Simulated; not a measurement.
## Lattice vibrations of HRh at Γ

Level of theory: DFT PBE, scalar-relativistic, plane waves, PAW. Cutoff 420 eV, 22×22×22 k-points (Γ-centred), Gaussian smearing of 0.20 eV. Collinear spin, site moments 0.0, 0.3 μB. Phonons by linear response, acoustic sum rule imposed.

Relaxed structure:
```yaml
crystal:
  lattice:
    - [0.00000, 2.07458, 2.07458]
    - [2.07458, 0.00000, 2.07458]
    - [2.07458, 2.07458, 0.00000]
  atoms:
    - { symbol: H, position: [0.00000, 0.00000, 0.00000] }
    - { symbol: Rh, position: [0.25000, 0.25000, 0.25000] }
```

The structure comes from a generated guess, relaxed at this level; another structure or a mixture of phases may lie lower. In a metal, frequencies depend on the k mesh and the smearing, soft modes most.

Question: Is this structure stable against zone-centre distortions?

Answer: Yes, at Γ: no optical mode is imaginary. Strains and other wave vectors aren't tested by this run.

Question: List the optical modes at Γ (i marks imaginary ones).

Answer:
| frequency (cm⁻¹) | degeneracy |
| --- | --- |
| 1027 | 3 |

Time and hardware: the PBE phonon run behind this took 2.5 min of wall time on one thread of Arm Neoverse V1, with a peak memory of 1.1 GiB. The command was `dft run input.yaml --threads 1 --pin off --max-ram 2048MiB --backend cpu --events-out ev --progress --plain --runs-dir out`. The host was shared with other jobs. The program was a development build.
